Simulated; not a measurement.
**Is this MoP structure a true minimum?**

It comes from a database structure that was distorted and then relaxed.

The calculation used DFT PBE, scalar-relativistic, plane waves, PAW. Plane waves to 420 eV, a k mesh through Γ of 21×21×18 on the computed 2-atom cell and Gaussian smearing (0.10 eV); no spin polarisation.

The cell below (2 atoms, space group P-6m2 (No. 187)) is relaxed within its symmetry.

```
Mo P
1.0
     3.24046    0.00000    0.00000
    -1.62023    2.80632    0.00000
     0.00000    0.00000    3.19589
Mo P
1 1
Direct
  0.00000 0.00000 0.50000
  0.33333 0.66667 0.00000
```

For the test a repeat of it with 8 atoms (edges 3.20, 6.48, 6.48 Å) was strained at random (σ = 1.5 % a component), the atoms were moved at random (σ = 0.05 Å), and all was relaxed again on a coarse 6×6×6 mesh (in the run’s order of axes) with 0.20 eV smearing, with no symmetry imposed.

The cell is a metal run without spin; a magnetic state may lie lower.

Q: What happens?

A: It returns, within 1 meV/atom of the unmoved cell on that mesh and with the same symmetry when read at 0.1 Å. No instability shows in this cell; modes of other wave vectors, which need another repeat, aren't tested.

Wall time of the runs, where recorded: PBE single point (8 atoms), 9.7 s; PBE cell relaxation (2 runs, 2 to 8 atoms), 73 s to 4.7 min each. They ran on one thread of Arm Neoverse V2. The times give a sense of scale, and aren't a controlled comparison. The hosts were shared, and the program was a development build.
